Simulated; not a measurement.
# scheelite-structured LuPO4

Computed with an electronic-structure code (plane waves, PAW, 500 eV cutoff): r²SCAN, scalar-relativistic, no spin polarisation, 6×6×6 k-mesh, Gaussian smearing of 0.05 eV; PAW files: the program's generated set soft_2.

```
P Lu O
1.0
    -2.38151    2.38151    5.50219
     2.38151   -2.38151    5.50219
     2.38151    2.38151   -5.50219
P Lu O
2 2 8
Direct
  0.25000 0.75000 0.50000
  0.50000 0.50000 0.00000
  0.75000 0.25000 0.50000
  0.00000 0.00000 0.00000
  0.08091 0.95389 0.38597
  0.56791 0.69494 0.61403
  0.70389 0.81791 0.37298
  0.44494 0.33091 0.62702
  0.66909 0.29611 0.11403
  0.18209 0.55506 0.88597
  0.04611 0.43209 0.12702
  0.30506 0.91909 0.87298
```

The compound is reported in the structure type of the start.

The cell above was scaled in volume, and shape and atoms were relaxed at each volume within its symmetry. Energies are counted from the cell above.

Cell and atoms are those of this level's equilibrium.

```
V (Å³/atom)  ΔE (meV/atom)  P from the stress (GPa)
      9.986          10.05                     8.11
     10.194           2.38                     3.80
     10.402           0.00                    -0.04
     10.610           2.30                    -3.41
     10.818           8.72                    -6.40
     11.130          24.96                   -10.13
```

Q: Do the energies and the pressures agree? Compare −ΔE/ΔV between neighbouring points (1 meV/Å³ = 0.1602 GPa) with the mean of their pressures.

A: 
```csv
interval (Å³/atom),−ΔE/ΔV (GPa),mean P (GPa)
9.99 to 10.19,5.9,6.0
10.19 to 10.40,1.8,1.9
10.40 to 10.61,-1.8,-1.7
10.61 to 10.82,-4.9,-4.9
10.82 to 11.13,-8.3,-8.3
```
They differ by 0.07 GPa at most.

Q: What do the two routes give for V0, B0 and B0′?

A: A third-order Birch–Murnaghan fit of the energies: V0 = 10.40 Å³/atom, B0 = 180 GPa, B0′ = 5.4. A polynomial of P in ln V, with B = −dP/d ln V at P = 0: V0 = 10.40 Å³/atom, B0 = 180 GPa, B0′ = 5.2.

B0·V0 = 179.8 GPa × 10.40 Å³ = 11.67 eV/atom sets the scale: near the minimum ΔE ≈ ½ B0 V0 x², with x = V/V0 − 1, and a pressure of 1.8 GPa squeezes the volume by about 1 %. At the ends of the curve: x = −4.0 % predicts 9.2 meV/atom and the run gives 10.1; x = +7.0 % predicts 28.8 meV/atom and the run gives 25.0. The curve is steeper than the parabola on the compressed side and flatter on the expanded side: the bulk modulus rises with pressure.

These numbers lack spin–orbit coupling.

Wall times with 12 atoms in the input, where recorded: r2SCAN single point, 50 s; r2SCAN fixed-volume relaxation (5 runs), 40 to 75 s each. They ran on 4 threads of Arm Neoverse V2. Launch command: `dft run input.yaml --threads 4 --pin off --max-ram 8192MiB --backend cpu --events-out ev --progress --plain --runs-dir out`. Each time covers all that its run computed. The hosts were shared, so the times are rough. The program was a development build.
